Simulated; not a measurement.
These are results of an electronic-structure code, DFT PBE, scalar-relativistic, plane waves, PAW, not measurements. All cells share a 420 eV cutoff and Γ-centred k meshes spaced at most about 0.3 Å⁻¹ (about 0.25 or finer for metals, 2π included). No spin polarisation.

These are static total energies at zero pressure.

Compare these two cells of Sc4SiN, each relaxed at this level.

A.

Space group P4/mmm (No. 123). a = 2.950 Å, b = 2.950 Å, c = 11.814 Å, α = 90.00°, β = 90.00°, γ = 90.00°
```tsv
atom	site	symmetry	x	y	z
Sc	2h	4mm	0.5000	0.5000	0.1088
Sc	2g	4mm	0.0000	0.0000	0.6590
Si	1d	4/mmm	0.5000	0.5000	0.5000
N	1a	4/mmm	0.0000	0.0000	0.0000
```

B.

Space group Cmmm (No. 65). a = 7.099 Å, b = 8.101 Å, c = 4.792 Å, α = 90.00°, β = 90.00°, γ = 90.00°
```json
{"atom": "Sc", "site": "4g", "symmetry": "2mm", "x": "0.7282", "y": "0.0000", "z": "0.0000"}
{"atom": "Sc", "site": "4f", "symmetry": "..2/m", "x": "0.2500", "y": "0.2500", "z": "0.5000"}
{"atom": "Si", "site": "2c", "symmetry": "mmm", "x": "0.5000", "y": "0.0000", "z": "0.5000"}
{"atom": "N", "site": "2a", "symmetry": "mmm", "x": "0.0000", "y": "0.0000", "z": "0.0000"}
```

Question: Which is lower in energy, and by how much?

Answer: A is lower, by 0.49 eV/atom. A has space group P4/mmm (No. 123), 17.1 Å³/atom and no gap on its mesh; B has space group Cmmm (No. 65), 23.0 Å³/atom and no gap. Counting Sc or Si atoms around N (for each partner element, those within 1.25 times its shortest distance or 1.15 times the sum of covalent radii, where it is the nearest in units of that sum or under 1.3), A has N 8 and B has N 2. The denser one is the lower, and pressure would at first widen the difference. Both come from invented guesses.

A magnetic state wasn't ruled out in cells without spin, among them P4/mmm, Cmmm. Cells relaxed within their symmetry can be saddle points.
